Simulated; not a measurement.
In2O3 (corundum): a single-point calculation (DDH-PBE0). Cell and atoms come from a relaxation with r2SCAN.

The input:
```yaml
crystal:
  lattice:
    - [2.753820859, 1.5899192142, 4.8543403845]
    - [-2.753820859, 1.5899192142, 4.8543403845]
    - [0.0, -3.1798384285, 4.8543403845]
  atoms:
    - { symbol: In, position: [0.8570396382, 0.8570396382, 0.8570396382] }
    - { symbol: In, position: [0.3570396382, 0.3570396382, 0.3570396382] }
    - { symbol: In, position: [0.1429603618, 0.1429603618, 0.1429603618] }
    - { symbol: In, position: [0.6429603618, 0.6429603618, 0.6429603618] }
    - { symbol: O, position: [0.4533861849, 0.0466138151, 0.75] }
    - { symbol: O, position: [0.0466138151, 0.75, 0.4533861849] }
    - { symbol: O, position: [0.5466138151, 0.9533861849, 0.25] }
    - { symbol: O, position: [0.25, 0.5466138151, 0.9533861849] }
    - { symbol: O, position: [0.9533861849, 0.25, 0.5466138151] }
    - { symbol: O, position: [0.75, 0.4533861849, 0.0466138151] }
  host: atoms
kpoints:
  mp_grid: { grid: [4, 4, 4] }
  band_path:
    path:
      - [0.0, 0.0, 0.0]
      - [0.5, 0.5, 0.5]
      - [0.7618181255, 0.2381818745, 0.5]
      - [0.5, -0.2381818745, 0.2381818745]
      - [0.5, 0.0, 0.0]
      - [0.3690909373, -0.3690909373, 0.0]
      - [0.6309090627, 0.0, 0.3690909373]
      - [0.5, 0.0, 0.5]
      - [0.0, 0.192708, -0.197917]
    npoints: 1
hamiltonian:
  xc:
    exchange: pbe
    correlation: pbe
    exx: { coeff: inverse_dielectric }
scf:
  occupations: { method: fixed }
  n_extra_bands: 6
output:
  forces: true
  stress: true
  eigenvalues: true
```

Command: `dft run input.yaml --threads 4 --pin off --max-ram 7372MiB --backend cpu --events-out ev --progress --plain --runs-dir out`. Wall time 3.6 min on 4 threads of Arm Neoverse V2, with other jobs on the host; peak host memory 2.3 GiB.

Problem. What does the program print?

Solution. Abridged output:
```
scf.n_extra_bands = 6 over 44 filled bands (N_el = 88.0): the run solves 50 bands
Functional definition: unnamed
ε∞ on k-mesh 4×4×4 of a primitive cell: xx 5.0949, yy 5.0949, zz 4.8547; 3/Tr ε∞, of that cell with its empty space = 0.19940770176615824
Crystal: 10 atoms, lattice volume = 127.524 Å³
Basis set: ecut = 420 eV, 2489 PW (Γ)
Symmetry: 12 space group operations
Space group: R-3c (ITA 167)
k-points: 13 of 64
[warm-up without exact exchange]
SCF 1 stopped early in 2 iterations: F = -25796.378973 eV  dr2 = 6.00e-5
[exact exchange on]
SCF 2 stopped early in 6 iterations: F = -25806.192947 eV  dr2 = 1.99e-6
hybrid outer 1: dexx = +3.539e-2 eV, tail = 4.54e-5 eV
SCF 3 converged in 4 iterations: F = -25806.192333 eV  dr2 = 5.44e-9
hybrid outer 2: dexx = +5.228e-7 eV, tail = 1.93e-8 eV, Δε = 1.91e-3 eV, ΔF = 6.49e-4 eV/Å
NSCF: frozen V_eff on 9 k-points
hybrid SCF converged: 2 outer / 10 inner (+2 warm-up)
Free energy (F): -25806.192333 eV
Fermi energy:    7.593970 eV
--- Forces (eV/Å), atoms counted from 1 ---
  atom   1  In      0.00000      0.00000      0.01692
  atom   2  In      0.00000      0.00000      0.01692
  atom   3  In      0.00000      0.00000    -0.01692
  atom   4  In      0.00000      0.00000    -0.01692
  atom   5  O     -0.02967      0.00000      0.00000
  atom   6  O       0.01483      0.02569      0.00000
  atom   7  O       0.02967      0.00000      0.00000
  atom   8  O     -0.01483      0.02569      0.00000
  atom   9  O     -0.01483    -0.02569      0.00000
  atom  10  O       0.01483    -0.02569      0.00000
--- Stress (GPa, compression-positive) ---
        0.123986       0.000000       0.000000
        0.000000       0.123986       0.000000
        0.000000       0.000000       0.471938
  P = ⅓ Tr σ = 0.2400 GPa (2.400 kbar)
--- Band table (eV; the first three rows and the last of 13) ---
  k-point 0: bands = […, 7.1513, 7.1513, 7.3482, 7.3482, 7.5940, 7.5940, 10.5656, 15.0691, 15.9147, 16.9860, …]
  k-point 1: bands = […, 7.0712, 7.0739, 7.1873, 7.2354, 7.4257, 7.5916, 12.1490, 15.6105, 15.6509, 16.3256, …]
  k-point 2: bands = […, 6.6383, 6.6383, 6.8838, 6.8838, 7.5345, 7.5345, 14.4561, 14.4561, 15.4778, 15.4778, …]
  k-point 12: bands = […, 6.4529, 6.4529, 7.4240, 7.4240, 7.4240, 7.4240, 13.8384, 13.8384, 16.9214, 16.9214, …]
```
The trailing digits, and the zero of the energies, depend on the potentials and thresholds.

The rows of the band table are 0: (0, 0, 0) = Γ, 1: (0, 0, 1/4), 2: (0, 0, -1/2) = L, 12: (-1/2, -1/2, -1/2) = T.

Levels at the listed points, from bands.tsv (eV from the Fermi energy, bands near the gap, counted from 0):
```tsv
# k_distance	band_39	band_40	band_41	band_42	band_43	band_44	band_45	band_46	band_47
# fermi_ev = 7.593970
# [0, 0, 0] at k_distance = 0.000000
# [0.5, 0.5, 0.5] at k_distance = 0.647172
# [0.7618181255, 0.2381818745, 0.5] at k_distance = 1.244543
# [0.5, -0.2381818745, 0.2381818745] at k_distance = 1.760315
# [0.5, 0, 0] at k_distance = 2.303757
# [0.3690909373, -0.3690909373, 0] at k_distance = 2.782112
# [0.6309090627, 0, 0.3690909373] at k_distance = 3.236112
# [0.5, 0, 0.5] at k_distance = 3.534797
# [0, 0.192708, -0.197917] at k_distance = 4.686590
# levels_relative_to = fermi_ev
0.000	-0.443	-0.246	-0.246	0.000	0.000	2.972	7.475	8.321	9.392
0.647	-1.141	-0.170	-0.170	-0.170	-0.170	6.244	6.244	9.327	9.327
1.245	-0.814	-0.346	-0.346	-0.138	-0.138	7.553	7.553	7.894	7.894
1.760	-0.814	-0.346	-0.346	-0.138	-0.138	7.553	7.553	7.894	7.894
2.304	-0.956	-0.710	-0.710	-0.059	-0.059	6.862	6.862	7.884	7.884
2.782	-0.551	-0.479	-0.244	-0.181	-0.051	7.236	7.486	7.707	8.273
3.236	-0.551	-0.479	-0.244	-0.181	-0.051	7.236	7.486	7.707	8.273
3.535	-0.867	-0.575	-0.297	-0.051	-0.026	7.119	7.478	8.552	8.592
4.687	-0.881	-0.473	-0.141	-0.109	0.019	5.222	7.766	8.151	8.536
```
In order the rows are Γ, T, H₂, H₀, L, S₀, S₂, F, (0, 0.193, -0.198).

DDH-PBE0 gives an indirect gap of 2.95 eV, from k = (0, 0.193, -0.198) to Γ; the least direct gap is 2.97 eV at Γ. Least and direct gap differ so little that the kind isn't settled. Edges are sought over the mesh and the listed points. The fraction of exact exchange came out as 0.199. The mean stress, +0.2 GPa, is small, and the program warns that its thresholds are loose for a hybrid's stress. The largest force is 0.03 eV/Å.

Calculated for a static, non-magnetic cell.

No spin-orbit coupling is included; it can move band edges with weight on the heavy atoms by tenths of an eV.

The meshes of the hybrids are coarse, so their gaps aren't converged to the digits shown.
